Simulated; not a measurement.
Input

```yaml
crystal:
  lattice:
    - [3.6769470931, 0.0, 0.0]
    - [-1.8384735465, 3.184329591, 0.0]
    - [0.0, 0.0, 12.3923171773]
  atoms:
    - { symbol: Nd, position: [0.0, 1.0, 1.0], spin: 3.588 }
    - { symbol: Nd, position: [0.0, 1.0, 0.5], spin: 3.588 }
    - { symbol: Nd, position: [0.3333333333, 0.6666666667, 0.75], spin: -3.601 }
    - { symbol: Nd, position: [0.6666666667, 0.3333333333, 0.25], spin: -3.601 }
hamiltonian:
  xc: pbe
  pseudopotentials:
    kind: paw
    paw:
      Nd: "pseudopotentials/Nd.paw"
basis:
  ecutwfc: 420
  fft_grid_basis: typed
kpoints:
  mp_grid: { grid: [13, 13, 4], shift: [0, 0, 0] }
magnetization:
  spin_polarized: true
scf:
  occupations: { method: fermi_dirac, width: 0.05 }
output:
  stress: true
```

Output

```
band count auto-derived: 59 (N_el = 56.0; filled up to band 28; 43 by the electrons, moments and atoms)
Engine: dft, x86_64-unknown-linux-gnu
Pseudopotentials: kind: paw
Pseudopotential: Nd, paw, valence charge 14, recommended cutoff 420 eV (normal) 
Functional definition: PBE
  parameter kappa = 0.804
  parameter beta = 0.06672455060314922
  exchange = pbe_x(kappa = kappa, mu = beta*pi^2/3)
  correlation = pbe_c(beta = beta)
Crystal: 4 atoms, lattice volume = 145.097 Å³
Basis set: ecut = 420 eV, 2837 PW (Γ)
Bands: 59, of which v1, the nominal top of the filled ones, is band 28 counted from 1 (27 counted from 0)
Symmetry: 24 space group operations
Space group: P63/mmc (ITA 194), of the structure as read, at distance tolerance 5.3e-5 Å
Magnetic group: BNS 194.263 (UNI 1493), of the structure as read, at distance tolerance 5.3e-5 Å
k-points: 63 of 676
Non-local potential: Nd, projectors of the file, l = 0: 3, l = 1: 2, l = 2: 2, l = 3: 3
PAW form: soft (Blöchl's): semilocal exchange-correlation on the pseudo side does not see the compensation charge
PAW one-centre angular grid: Nd, 590 points (default); XC on 64 Gauss nodes
Initial density: superposition of atomic densities (chi_scale 0.1, normalization cell)
Starting moments: Σ|m| = 14.378 μB on 4 of 4 sites
Initial wavefunctions: pseudopotential atomic-orbital guess
Functional: x = pbe(κ = 0.804, μ = 0.2195149727645171), c = pbe(β = 0.06672455060314922)
iter 1 solved again at ethr=1.37e-4 eV; its pass at ethr=3.10e-3 eV (dr2=7.66e-2 eV) is discarded
SCF iter   1: F=—  HF=-29318.869856 eV  |F-HF|=—  |Δ(HF+E_count)|=         —  Δρ=5.05e-2 (↑5.05e-2 ↓5.05e-2)  dr2=7.85e-2  dr2_m=3.37e0  M=-0.059 μB ∫|m|=14.199 μB  β_m=0.30  ethr=1.37e-4  ⟨swp⟩=3.2  Hψ=33885  notcnv=0
Mixer restart at iter 1: flushing history
spin=Collinear: Kerker preconditioning applied to the charge; magnetization (m = ρ↑ − ρ↓) channel mixes plain (no charge-response kernel on spin).
SCF iter   2: F=—  HF=-29320.132786 eV  |F-HF|=—  |Δ(HF+E_count)|=         —  Δρ=3.71e-2 (↑3.70e-2 ↓3.71e-2)  dr2=3.18e-2  dr2_m=1.80e0  M=-0.059 μB ∫|m|=14.374 μB  β_m=0.30  ethr=1.37e-4  ⟨swp⟩=2.0  Hψ=11723  notcnv=0
Mixer restart at iter 2: flushing history
...
SCF iter  36: F=—  HF=-29325.289935 eV  |F-HF|=—  |Δ(HF+E_count)|=         —  Δρ=2.71e-2 (↑2.71e-2 ↓4.84e-4)  dr2=1.43e-1  dr2_m=2.45e-1  M=0.052 μB ∫|m|=15.365 μB  β_m=1.00  ethr=2.28e-9  ⟨swp⟩=2.0  Hψ=10986  notcnv=0  defer=1474
Mixer restart at iter 36: flushing history
SCF iter  37: F=—  HF=-29323.232629 eV  |F-HF|=—  |Δ(HF+E_count)|=    2.06e0  Δρ=2.16e-3 (↑2.16e-3 ↓7.03e-4)  dr2=4.13e-3  dr2_m=1.50e-3  M=0.041 μB ∫|m|=15.437 μB  β_m=0.99  ethr=8.93e-5  ⟨swp⟩=3.6  Hψ=15132  notcnv=0  defer=1616
SCF iter  38: F=—  HF=-29323.232298 eV  |F-HF|=—  |Δ(HF+E_count)|=   3.31e-4  Δρ=2.57e-3 (↑2.57e-3 ↓4.06e-4)  dr2=1.21e-2  dr2_m=2.22e-3  M=-0.019 μB ∫|m|=15.440 μB  β_m=0.99  ethr=7.37e-6  ⟨swp⟩=3.1  Hψ=14397  notcnv=0  defer=1632
SCF iter  39: F=—  HF=-29323.232141 eV  |F-HF|=—  |Δ(HF+E_count)|=   1.57e-4  Δρ=6.93e-4 (↑6.93e-4 ↓1.97e-4)  dr2=8.39e-4  dr2_m=1.69e-4  M=-0.015 μB ∫|m|=15.457 μB  β_m=0.99  ethr=7.37e-6  ⟨swp⟩=2.2  Hψ=13151  notcnv=0  defer=1619
SCF iter  40: F=—  HF=-29323.233658 eV  |F-HF|=—  |Δ(HF+E_count)|=         —  Δρ=3.35e-4 (↑3.35e-4 ↓1.79e-4)  dr2=2.98e-4  dr2_m=4.67e-5  M=-0.045 μB ∫|m|=15.479 μB  ethr=1.50e-6  ⟨swp⟩=2.0  Hψ=13035  notcnv=0  defer=1616
Mixer restart at iter 40: flushing history
SCF iter  41: F=—  HF=-29323.278918 eV  |F-HF|=—  |Δ(HF+E_count)|=         —  Δρ=5.27e-5 (↑5.27e-5 ↓6.04e-6)  dr2=7.03e-7  dr2_m=9.33e-7  M=0.029 μB ∫|m|=15.327 μB  β_m=0.99  ethr=2.28e-9  ⟨swp⟩=3.0  Hψ=18060  notcnv=0  defer=1472
SCF iter  42: F=—  HF=-29323.278929 eV  |F-HF|=—  |Δ(HF+E_count)|=   1.04e-5  Δρ=5.05e-5 (↑5.05e-5 ↓7.32e-6)  dr2=7.34e-7  dr2_m=8.59e-7  M=0.028 μB ∫|m|=15.327 μB  β_m=1.00  ethr=1.26e-9  ⟨swp⟩=2.0  Hψ=12088  notcnv=0  defer=1472
SCF iter  43: F=—  HF=-29329.204529 eV  |F-HF|=—  |Δ(HF+E_count)|=         —  Δρ=3.48e-2 (↑3.07e-2 ↓3.48e-2)  dr2=3.92e-1  dr2_m=7.18e-1  M=0.075 μB ∫|m|=15.348 μB  β_m=1.00  ethr=1.26e-9  ⟨swp⟩=2.0  Hψ=11069  notcnv=0  defer=1473
Mixer restart at iter 43: flushing history
SCF iter  44: F=—  HF=-29323.127518 eV  |F-HF|=—  |Δ(HF+E_count)|=    6.08e0  Δρ=3.71e-3 (↑3.20e-3 ↓3.71e-3)  dr2=2.32e-2  dr2_m=7.29e-3  M=0.057 μB ∫|m|=15.385 μB  β_m=1.00  ethr=8.93e-5  ⟨swp⟩=4.9  Hψ=18247  notcnv=0  defer=1624
SCF iter  45: F=—  HF=-29323.140243 eV  |F-HF|=—  |Δ(HF+E_count)|=   1.27e-2  Δρ=2.28e-3 (↑2.28e-3 ↓2.13e-3)  dr2=1.08e-2  dr2_m=3.32e-3  M=0.040 μB ∫|m|=15.322 μB  β_m=0.81  ethr=4.15e-5  ⟨swp⟩=3.7  Hψ=15875  notcnv=0  defer=1685
SCF iter  46: F=—  HF=-29323.134146 eV  |F-HF|=—  |Δ(HF+E_count)|=   6.10e-3  Δρ=7.82e-4 (↑4.61e-4 ↓7.82e-4)  dr2=4.83e-4  dr2_m=3.01e-4  M=0.036 μB ∫|m|=15.340 μB  β_m=0.91  ethr=1.93e-5  ⟨swp⟩=2.8  Hψ=13768  notcnv=0  defer=1707
SCF iter  47: F=—  HF=-29323.135616 eV  |F-HF|=—  |Δ(HF+E_count)|=         —  Δρ=1.68e-4 (↑1.68e-4 ↓1.00e-4)  dr2=3.65e-5  dr2_m=1.34e-5  M=0.018 μB ∫|m|=15.319 μB  ethr=8.63e-7  ⟨swp⟩=2.0  Hψ=12717  notcnv=0  defer=1707
Mixer restart at iter 47: flushing history
SCF iter  48: F=—  HF=-29323.278938 eV  |F-HF|=—  |Δ(HF+E_count)|=         —  Δρ=4.85e-5 (↑4.85e-5 ↓4.01e-6)  dr2=5.27e-7  dr2_m=7.73e-7  M=0.028 μB ∫|m|=15.327 μB  β_m=0.91  ethr=1.26e-9  ⟨swp⟩=3.0  Hψ=18003  notcnv=0  defer=1473
SCF iter  49: F=—  HF=-29323.278947 eV  |F-HF|=—  |Δ(HF+E_count)|=   8.75e-6  Δρ=4.80e-5 (↑4.80e-5 ↓3.95e-6)  dr2=5.17e-7  dr2_m=7.55e-7  M=0.028 μB ∫|m|=15.327 μB  β_m=0.95  ethr=9.41e-10  ⟨swp⟩=2.0  Hψ=12043  notcnv=0  defer=1470
SCF iter  50: F=—  HF=-29323.278955 eV  |F-HF|=—  |Δ(HF+E_count)|=   8.20e-6  Δρ=4.72e-5 (↑4.72e-5 ↓2.74e-6)  dr2=4.63e-7  dr2_m=7.25e-7  M=0.028 μB ∫|m|=15.327 μB  β_m=0.02  ethr=9.23e-10  ⟨swp⟩=2.0  Hψ=10878  notcnv=0  defer=1470
SCF iter  51: F=—  HF=-29323.278958 eV  |F-HF|=—  |Δ(HF+E_count)|=   2.94e-6  Δρ=4.71e-5 (↑4.71e-5 ↓1.58e-6)  dr2=4.47e-7  dr2_m=7.19e-7  M=0.028 μB ∫|m|=15.327 μB  β_m=0.08  ethr=8.27e-10  ⟨swp⟩=1.1  Hψ=7469  notcnv=0  defer=1470
SCF iter  52: F=—  HF=-29323.278973 eV  |F-HF|=—  |Δ(HF+E_count)|=   1.49e-5  Δρ=4.65e-5 (↑4.65e-5 ↓3.91e-6)  dr2=5.02e-7  dr2_m=7.08e-7  M=0.028 μB ∫|m|=15.328 μB  β_m=0.11  ethr=7.98e-10  ⟨swp⟩=2.2  Hψ=10943  notcnv=0  defer=1467
SCF iter  53: F=—  HF=-29323.278988 eV  |F-HF|=—  |Δ(HF+E_count)|=   1.54e-5  Δρ=4.94e-5 (↑4.94e-5 ↓6.49e-6)  dr2=6.62e-7  dr2_m=8.17e-7  M=0.026 μB ∫|m|=15.328 μB  β_m=0.07  ethr=7.98e-10  ⟨swp⟩=3.0  Hψ=12699  notcnv=0  defer=1465
Error: SIGTERM received: cancelled by the caller after 53 completed SCF iterations
```

The calculation hadn't finished when its time ran out.

With an open f shell the SCF can settle in more than one state.

The PBE equation of state behind this (4 atoms in its input) was stopped at its time limit after 18 min of wall time on 4 threads (processor not recorded). The program was a development build.
